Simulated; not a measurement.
Computed with DFT PBE, scalar-relativistic, plane waves, PAW. All cells share a 420 eV cutoff and Γ-centred k meshes spaced about 0.3 Å⁻¹ or finer (0.25 for metals, 2π included). These runs have no spin polarisation.

All energies are static (0 K, no zero-point motion).

Two relaxed structures of CoSbH₄:

1.

Space group Cmmm (No. 65). a = 4.960 Å, b = 5.692 Å, c = 4.677 Å, α = 90.00°, β = 90.00°, γ = 90.00°
```tsv
atom	site	symmetry	x	y	z
Co	2c	mmm	0.5000	0.0000	0.5000
Sb	2d	mmm	0.0000	0.0000	0.5000
H	8n	m..	0.5000	0.1705	0.7575
```

2.

Space group Cmmm (No. 65). a = 4.967 Å, b = 4.981 Å, c = 8.849 Å, α = 90.00°, β = 90.00°, γ = 90.00°
| atom | site | symmetry | x | y | z |
| --- | --- | --- | --- | --- | --- |
| Co | 2a | mmm | 0.0000 | 0.0000 | 0.0000 |
| Sb | 2b | mmm | 0.5000 | 0.0000 | 0.0000 |
| H | 8q | ..m | 0.2500 | 0.0749 | 0.5000 |

Question: Which is lower in energy, and by how much?

Answer: Cell 2 is lower, by 29 meV/atom. Cell 1 has space group Cmmm (No. 65), 11.0 Å³/atom and no gap on its mesh; cell 2 has space group Cmmm (No. 65), 18.2 Å³/atom and no gap. Counting H or Sb atoms around Co (for each partner element, those within 1.25 times its shortest distance or 1.15 times the sum of covalent radii, where it is the nearest in units of that sum or under 1.3), cell 1 has Co 8 and cell 2 has Co 4. Cell 2 holds H–H pairs as short as in free H₂ molecules (shortest 0.75 Å); in cell 1 the shortest H–H distance is 1.94 Å. Even the lower one lies +0.32 eV/atom against the reference forms of the elements (uncorrected), so neither is stable at this level. Both come from trial cells of a structure search, whose lowest cell (Cmmm, 13.2 Å³/atom) lies 36 meV/atom below the lower of the two.

For metals, differences of a few meV/atom aren't resolved. Weakly bound directions are ill-defined at this level, which has no dispersion term (Cmmm at 11.0 Å³/atom, Cmmm at 18.2 Å³/atom), and this can change margins and order among such cells. Spin–orbit coupling, which can matter for Sb, is left out. With hydrogen, zero-point motion can shift such differences by 10 meV/atom or more. Trial moments fell under 0.15 μB along the way in Cmmm; another start might hold them. Cells relaxed within their symmetry can be saddle points. Some types were kept out of the candidates beforehand, so the set may lack a known form.

Cost: 5 of the runs behind this (PBE cell relaxation; inputs of 6 to 12 atoms) took 45 s to 15 min of wall time each (median 2.7 min), on one thread of Intel Xeon at 2.7 GHz. Launch command: `dft run input.yaml --threads 1 --pin off --max-ram 2560MiB --backend cpu --events-out ev --progress --plain --runs-dir out`. The hosts were shared, so the times are rough. The program was a development build.
